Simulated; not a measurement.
An input:

```yaml
crystal:
  lattice:
    - [-2.718993663, 2.718993663, 2.718993663]
    - [2.718993663, -2.718993663, 2.718993663]
    - [2.718993663, 2.718993663, -2.718993663]
  atoms:
    - { symbol: K, position: [0.0, 0.0, 0.0] }
hamiltonian:
  xc: rpbe
  pseudopotentials:
    kind: paw_fr
    paw:
      K: "pseudopotentials/K.paw"
basis:
  ecutwfc: 420
  fft_grid_basis: typed
kpoints:
  mp_grid: { grid: [8, 8, 8], shift: [0, 0, 0] }
magnetization:
  noncollinear: true
  spin_orbit: true
scf:
  occupations: { method: fermi_dirac, width: 0.1 }
```

Terminal output

```
Engine: dft, x86_64-unknown-linux-gnu
Pseudopotentials: kind: paw_fr
Pseudopotential: K, paw_fr, valence charge 9, recommended cutoff 420 eV (normal) 
Functional definition: RPBE
  parameter kappa = 0.804
  parameter beta = 0.06672455060314922
  exchange = rpbe_x(kappa = kappa, mu = beta*pi^2/3)
  correlation = pbe_c(beta = beta)
non-collinear run that drives no moment, with spin-orbit: no starting moment large enough to seed its density (crystal.atoms[].spin), no starting occupations that ask for one, no magnetisation constraint and no magnetic field, so the semilocal B_xc is pinned to zero
Crystal: 1 atoms, lattice volume = 80.405 Å³
Basis set: ecut = 420 eV, 1553 PW (Γ)
Bands: 18, of which v1, the nominal top of the filled ones, is band 9 counted from 1 (8 counted from 0)
Symmetry: 48 space group operations + 48 with time reversal
Magnetic group: BNS 229.141 (UNI 1643), of the structure as read, at distance tolerance 4.3e-5 Å
k-points: 29 of 512
Projection manifold: j_resolved (fully-relativistic pseudo-atomic orbitals)
Non-local potential: K, projectors of the file, l = 0: 3, l = 1: 4, l = 2: 4
PAW form: soft (Blöchl's): semilocal exchange-correlation on the pseudo side does not see the compensation charge
PAW frozen core: K, regenerated for the run's functional, and the local potential with it (the file was generated under x = pbe(κ = 0.804, μ = 0.2195149727645171), c = pbe(β = 0.06672455060314922))
PAW one-centre angular grid: K, 110 points (default); XC on 64 Gauss nodes
Initial density: superposition of atomic densities (chi_scale 0.1, normalization cell)
Initial wavefunctions: pseudopotential atomic-orbital guess
Functional: x = rpbe, c = pbe(β = 0.06672455060314922)
SCF iter   1: F=—  HF=-1542.119503 eV  |F-HF|=—  |Δ(HF+E_count)|=         —  Δρ=3.40e-3  dr2=1.77e-2  dr2_m=0.00e0 (ungated)  ethr=3.10e-3  |M|=0.00e0 ∫|m|=0.00e0 μB  |m|>n=0.0e0 m-floor=0.0e0 τ_xc=0.0e0  β_m=0.30  ⟨swp⟩=6.4  Hψ=1529  notcnv=0
spin=Noncollinear: Kerker preconditioning applied to the charge; magnetization (m_x, m_y, m_z) channels mix plain (no charge-response kernel on spin).
SCF iter   2: F=—  HF=-1542.119362 eV  |F-HF|=—  |Δ(HF+E_count)|=   1.41e-4  Δρ=2.47e-3  dr2=1.16e-2  dr2_m=0.00e0 (ungated)  ethr=1.97e-4  |M|=0.00e0 ∫|m|=0.00e0 μB  |m|>n=0.0e0 m-floor=0.0e0 τ_xc=0.0e0  β_m=0.65  ⟨swp⟩=1.0  Hψ=379  notcnv=0
SCF iter   3: F=—  HF=-1542.120521 eV  |F-HF|=—  |Δ(HF+E_count)|=   1.16e-3  Δρ=7.81e-4  dr2=1.20e-3  dr2_m=0.00e0 (ungated)  ethr=1.28e-4  |M|=0.00e0 ∫|m|=0.00e0 μB  |m|>n=0.0e0 m-floor=0.0e0 τ_xc=0.0e0  β_m=0.82  ⟨swp⟩=3.0  Hψ=446  notcnv=0
SCF iter   4: F=—  HF=-1542.120690 eV  |F-HF|=—  |Δ(HF+E_count)|=   1.68e-4  Δρ=1.12e-4  dr2=7.88e-6  dr2_m=0.00e0 (ungated)  ethr=1.34e-5  |M|=0.00e0 ∫|m|=0.00e0 μB  |m|>n=0.0e0 m-floor=0.0e0 τ_xc=0.0e0  β_m=0.89  ⟨swp⟩=2.1  Hψ=342  notcnv=0
SCF iter   5: F=—  HF=-1542.120730 eV  |F-HF|=—  |Δ(HF+E_count)|=   4.04e-5  Δρ=1.92e-5  dr2=3.98e-7  dr2_m=0.00e0 (ungated)  ethr=8.76e-8  |M|=0.00e0 ∫|m|=0.00e0 μB  |m|>n=0.0e0 m-floor=0.0e0 τ_xc=0.0e0  β_m=0.94  ⟨swp⟩=2.0  Hψ=372  notcnv=0  defer=2
SCF iter   6: F=-1542.120731 eV  HF=-1542.120731 eV  |F-HF|=5.12e-8  |Δ(HF+E_count)|=   9.86e-7  Δρ=4.59e-6  dr2=2.27e-8  dr2_m=0.00e0 (ungated)  ethr=1.11e-9  |M|=0.00e0 ∫|m|=0.00e0 μB  |m|>n=0.0e0 m-floor=0.0e0 τ_xc=0.0e0  ⟨swp⟩=2.3  Hψ=514  notcnv=0
SCF 1 converged in 6 iterations: F = -1542.120731 eV  dr2 = 2.27e-8
SCF converged after 6 iterations
Magnetization: |M| = 0.0000 μB,  M = (+0.0000, +0.0000, +0.0000) μB
Absolute magnetization: 0.0000 μB (∫|m|)
  site 0: m = (+0.0000, +0.0000, +0.0000) μB, |m| = 0.0000 μB  (R = 1.94 Å)
Free energy (F): -1542.120731 eV
Harris-Foulkes:  -1542.120731 eV  (|F-HF|=5.12e-8)
Internal energy: -1542.090563 eV  (E = F + TS)
E sigma→0 (E₀):  -1542.105647 eV
Entropy (-TS):   -0.030168 eV (-30.168 meV/atom)
Fermi energy:    1.541849 eV
--- Per-component energies (eV) ---
  E_band       = -145.899564
  E_kinetic    = 252.276534
  E_local      = -773.771471  (includes V_loc(G=0)·N_el)
  E_nonlocal   = 12.011286
  E_hartree    = 277.586574
  E_xc         = -134.514365
  E_vxc        = -163.325043  (∫ρ·V_xc dr)
  E_paw        = -785.347768  (= ΣΔE_a)
  E_vpaw       = -28.262534  (= ΣTr[D̂ρ^β])
  E_aug_tail   = -0.000003  (compensation charges beyond the density's cutoff)
  E_ewald      = -390.282023
  E_core_change = -0.049329  (= ΣΔE_core)
  E_smearing   = -0.030168  (= −TS)
  E_closure    = -0.000000  (closes the sum)
  Σ components = -1542.120731   (vs F -1542.120731, Δ=0.00e0)
```

Cost: the run behind this took 3.5 s of wall time on one thread (processor not recorded). The program was a development build.
